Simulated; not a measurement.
Equation of state of gold, simple cubic

All numbers below come from DFT, revPBE, plane waves (420 eV) with PAW, scalar-relativistic. The PAW files were generated under PBE, with cores re-solved for the functional.

The cell is scaled uniformly from the relaxed one, with fractional coordinates and shape fixed. Energies are extrapolated to zero smearing, pressures are those at the given smearing. Magnetic state: spin not included.

```
V (Å³/atom)  E − E₀ (meV/atom)  P (GPa)
     18.702              121.1    17.39
     19.552               48.8     9.99
     20.402               11.1     4.33
     21.252               -0.1    -0.01
     22.102                9.1    -3.31
     22.952               33.7    -5.79
     23.802               69.6    -7.63
```

(1) Fit a third-order Birch-Murnaghan equation.

Answers

(1) V₀ = 21.26 Å³/atom, B₀ = 95 GPa, B₀′ = 5.8.

Cost: 7 timed runs behind this (revPBE equation of state) needed 0.7 to 1 s of wall time each (median 0.72 s), on 2 threads of Arm Neoverse V2. The hosts were shared with other jobs. The program was a development build.
